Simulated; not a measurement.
# Kick test of a cell of ZnSnN2

It was reached by relaxing an invented guess, and it needn't be the stable form of this composition.

Computed with DFT PBE, scalar-relativistic, plane waves, PAW. Plane waves to 420 eV, a k mesh through Γ of 10×6×6 on the computed 8-atom cell and Gaussian smearing (0.10 eV); no spin polarisation.

The cell below (8 atoms, space group Pmc2_1 (No. 26)) is relaxed within its symmetry.

```
Zn Sn N
1.0
     3.40691    0.00000    0.00000
     0.00000    5.88665    0.00000
     0.00000    0.00000    5.53655
Zn Sn N
2 2 4
Direct
  0.00000 0.16796 0.49851
  0.00000 0.83204 0.99851
  0.50000 0.32847 0.99990
  0.50000 0.67153 0.49990
  0.00000 0.16077 0.87296
  0.50000 0.33362 0.37863
  0.50000 0.66638 0.87863
  0.00000 0.83923 0.37296
```

For the test it was strained at random (σ = 1.5 % a component), the atoms were moved at random (σ = 0.05 Å), and all was relaxed again on a coarse 6×4×4 mesh (in the run’s order of axes) with 0.20 eV smearing, with no symmetry imposed.

Question: What happens?

Answer: It returns, within 1 meV/atom of the unmoved cell on that mesh and with the same symmetry when read at 0.1 Å. No instability shows in this cell; modes of other wave vectors, which need another repeat, aren't tested.

Wall time of the runs with 8 atoms in the input, where recorded: PBE single point, 20 s; PBE cell relaxation (2 runs), 2.8 to 3.3 min each. They ran on one thread of Intel Xeon Platinum 8259CL (Skylake/Cascade Lake). Each time covers all that its run computed. The hosts were shared, and the program was a development build.
